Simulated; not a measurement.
Computed with an electronic-structure code, DFT PBE, scalar-relativistic, plane waves, PAW. Settings: cutoff 420 eV, Γ-centred meshes spaced at most about 0.3 Å⁻¹, and about 0.25 Å⁻¹ or finer for metals (2π included), Gaussian smearing. No spin polarisation in the final relaxations.

Temperature and zero-point effects are left out.

Two relaxed structures of Cs2InPd:

A.

```xyz
4
Lattice="5.0752 0.0000 0.0000 0.0000 5.0752 0.0000 0.0000 0.0000 9.6151" Properties=species:S:1:pos:R:3 pbc="T T T"
Cs    0.0000    0.0000    8.7089
Cs    2.5376    2.5376    4.8942
In    0.0000    0.0000    2.9536
Pd    0.0000    0.0000    5.5346
```

B.

```xyz
4
Lattice="5.2838 0.0000 0.0000 0.0000 5.2838 0.0000 0.0000 0.0000 7.3686" Properties=species:S:1:pos:R:3 pbc="T T T"
Cs    0.0000    0.0000    3.6843
Cs    2.6419    2.6419    0.0000
In    2.6419    2.6419    3.6843
Pd    0.0000    0.0000    0.0000
```

**Question.** Which would you expect to be lower, and how large is the difference?

**Answer.** A is lower, by 0.33 eV/atom. A has space group P4mm (No. 99), 61.9 Å³/atom and no gap on its mesh; B has space group P4/mmm (No. 123), 51.4 Å³/atom and no gap. Counting all near atoms (those within 1.25 times the shortest distance at each site; a plus sign parts nearer from farther groups; a slash parts the counts of unlike sites), A has Cs 1+1/4+4, In 1, Pd 1+1 and B has Cs 6, In 6, Pd 6. The lower one is the more open, so pressure narrows the difference. Even the lower one lies +0.18 eV/atom against the reference forms of the elements (uncorrected), so neither is stable at this level. In A, Cs on its first site has 1 Pd at 3.17 Å, 1 In at 3.86 Å and 8 Cs at 5.08–5.24 Å; In has 1 Pd at 2.58 Å and 5 Cs at 3.86–4.08 Å; Pd is surrounded by 1 In at 2.58 Å, 1 Cs at 3.17 Å and 4 Cs at 3.65 Å; 1 more site not described. In B, around Cs on its first site lie 2 Pd at 3.68 Å, 4 In at 3.74 Å and 12 Cs at 5.25–5.28 Å; In is surrounded by 6 Cs at 3.68–3.74 Å; around Pd lie 6 Cs at 3.68–3.74 Å; 1 more site not described. Both come from invented guesses. A third cell relaxed alike, in P-3m1, lies 270 meV/atom below the lower of the two.

Cells relaxed within their symmetry can be saddle points.

Cost: 3 of the runs behind this (PBE cell relaxation; inputs of 4 atoms) took 1.7 to 5.1 min of wall time each, on one thread of Arm Neoverse V2. Launch command: `dft run input.yaml --threads 1 --pin off --max-ram 2560MiB --backend cpu --events-out ev --progress --plain --runs-dir out`. The hosts were shared, and the program was a development build.
